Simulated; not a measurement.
The calculation used DFT PBE, scalar-relativistic, plane waves, PAW, and for the lanthanide a 4f-in-core norm-conserving potential. All cells share a 690 eV cutoff and Γ-centred k meshes spaced about 0.3 Å⁻¹ or finer (0.25 for metals, 2π included). No spin polarisation in the final relaxations.

All energies are static (0 K, no zero-point motion). All come from trial cells, and lower structures may exist.

Problem. These unrelaxed guesses for Ho₃N are each relaxed within their symmetry. Order them by the energy at which they end, lowest first.
A.

```
Ho N
1.0
     6.58100    0.00000    0.00000
    -3.29050    5.69931    0.00000
     0.00000    0.00000    6.00309
Ho N
6 2
Direct
  0.00000 0.73070 0.75000
  0.00000 0.26930 0.25000
  0.73070 0.73070 0.25000
  0.73070 0.00000 0.75000
  0.26930 0.26930 0.75000
  0.26930 0.00000 0.25000
  0.00000 0.00000 0.50000
  0.00000 0.00000 0.00000
```

B.

```
Ho N
1.0
     2.20583   -3.26366    0.00000
     2.20583    3.26366    0.00000
    -1.86516    0.00000    5.82336
Ho N
3 1
Direct
  0.68998 0.68998 0.83020
  0.31002 0.31002 0.16980
  0.00000 0.00000 0.50000
  0.50000 0.50000 0.50000
```

C.

```
Ho N
1.0
     3.63893    0.00000    0.00000
    -1.81946    3.15140    0.00000
     0.00000    0.00000    7.51701
Ho N
3 1
Direct
  0.66667 0.33333 0.39549
  0.00000 0.00000 0.89513
  0.33333 0.66667 0.15548
  0.00000 0.00000 0.50254
```

D.

```
Ho N
1.0
     5.11954    0.00000    0.00000
    -2.55977    4.43365    0.00000
     0.00000    0.00000    7.16184
Ho N
6 2
Direct
  0.33333 0.66667 0.50000
  0.66667 0.33333 0.50000
  0.67663 0.00000 0.00000
  0.00000 0.67663 0.00000
  0.32337 0.32337 0.00000
  0.00000 0.00000 0.50000
  0.33333 0.66667 0.00000
  0.66667 0.33333 0.00000
```

Solution. B (ends in I4/mmm, 0 meV/atom), A (ends in P6_3/mcm, 29 meV/atom), C (ends in P3m1, 72 meV/atom), D (ends in P-62m, 145 meV/atom).

With atoms moved at random, I4/mmm came back. Without a clear test, and held by symmetry: P6_3/mcm, P3m1 and P-62m. Some candidate types were left out of the draw beforehand, so a known form may be missing.

The lanthanide is trivalent by construction, without f bands, f moments or other valences.

Run times: 8 of the runs behind this (PBE cell relaxation; inputs of 4 to 8 atoms) needed 51 s to 5.1 min of wall time each (median 2.6 min), on one thread of Intel Xeon at 2.7 GHz. Launch command: `dft run input.yaml --threads 1 --pin off --max-ram 2816MiB --backend cpu --events-out ev --progress --plain --runs-dir out`. The hosts were shared, and the program was a development build.
